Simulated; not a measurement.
## Si3Te: from a trial structure to a relaxed crystal

The calculation used an electronic-structure code, DFT PBE, scalar-relativistic, plane waves, PAW. Cutoff 420 eV, Γ-centred k mesh, Gaussian smearing, no spin polarisation in the final step.

The start puts Si3Te on the Li3N structure type (P6/mmm, No. 191), with Te in place of N, Si in place of Li, at a guessed volume.

```
Si Te
1.0
     4.46180    0.00000    0.00000
    -2.23090    3.86403    0.00000
     0.00000    0.00000    4.70897
Si Te
3 1
Direct
  0.00000 0.00000 0.50000
  0.33333 0.66667 0.00000
  0.66667 0.33333 0.00000
  0.00000 0.00000 0.00000
```

Cell and atoms relax at zero pressure; the relaxation can't lower the symmetry of the start. After a coarse first stage the cell is made exact in the group found at 0.06 Å.

Energies over the elements count from the elements' standard structures at the same level, with no empirical corrections.

Which crystal results?

It keeps P6/mmm (No. 191). The result has the Li3N structure. Conventional cell: a = 4.970 Å, c = 5.411 Å. Around Si on Wyckoff site b (1 atom of the primitive cell) lie 2 Te at 2.71 Å; Si on Wyckoff site c (2 atoms of the primitive cell) has 3 Si at 2.87 Å and 3 Te at 2.87 Å; Te has 2 Si at 2.71 Å and 6 Si at 2.87 Å.

```xyz
4
Lattice="4.9699 0.0000 0.0000 -2.4850 4.3041 0.0000 0.0000 0.0000 5.4115" Properties=species:S:1:pos:R:3 pbc="T T T"
Si    0.0000    0.0000    2.7057
Si    0.0000    2.8694    0.0000
Si    2.4850    1.4347    0.0000
Te    0.0000    0.0000    0.0000
```

What are its volume, energy, density and gap?

The volume per atom is 28.94 Å³, the density is 3.04 g/cm³ and the energy over the elements is 1.37 eV/atom. The gap on the 12×12×10 mesh is 0 eV (a metal).

The final run used a 12×12×10 mesh on its 4-atom cell and 0.10 eV smearing. The k mesh leaves about 4 meV/atom of noise in metals. Spin–orbit coupling is left out. A structure relaxed within its symmetry needn't be a true minimum.

Cost: 4 runs of about 1.9 core-minutes in all, on Arm Neoverse V2 (shared hosts).